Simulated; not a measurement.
**Two states of BaMnGeN**

```xyz
8
Lattice="0.0000 7.5343 0.0000 4.3499 0.0000 0.0000 0.0000 0.0000 5.2222" Properties=species:S:1:pos:R:3 pbc="T T T"
Ba    0.0000    0.0000    0.0000
Ba    2.1750    3.7671    0.0000
Mn    2.1750    1.2557    2.8174
Mn    0.0000    5.0229    2.8174
Ge    4.3499    2.5114    2.3766
Ge    2.1750    6.2786    2.3766
N     2.1750    1.2557    4.5449
N     0.0000    5.0229    4.5449
```

The numbers come from plane-wave PAW DFT: PBE, with U_eff = 5.88 eV on Mn d, V = 1.15 eV between Mn d and N p within 2.073 Å (all-electron-ortho-atomic projectors), 420 eV, 3×4×4 Γ-centred k points, fermi-dirac occupations (width 0.1 eV). Nothing was relaxed.

State A: Mn3 down, Mn4 down, Ge5 up, Ge6 up, N7 up, N8 up (collinear spin). State B: Mn3 up, Mn4 down, N7 down, N8 up (collinear spin).

Question: Compare the two self-consistent states.

Answer: State A is lower by 35.6 meV an atom at zero smearing.

```
state  free energy (meV/atom)  largest moment in a small sphere (μB)  net moment (μB/cell)  gap on mesh (eV)  pressure (GPa)  largest force (eV/Å)
    A                     0.0                                   3.02                  5.24             metal             8.4                  1.07
    B                    36.1                                   3.06                  0.00             metal             8.9                  1.18
```

Origin: a known structure type with other elements, at an estimated volume, so it need not be a known compound. Caveats: another magnetic order, which this cell may not hold, can open a gap; the k mesh is coarse if the cell is a metal.

Timing: of two timed runs behind this (inputs of 8 atoms), the shorter took 2.3 min of wall time and the longer 3.3 min, on one thread (processor not recorded). The program was a development build.
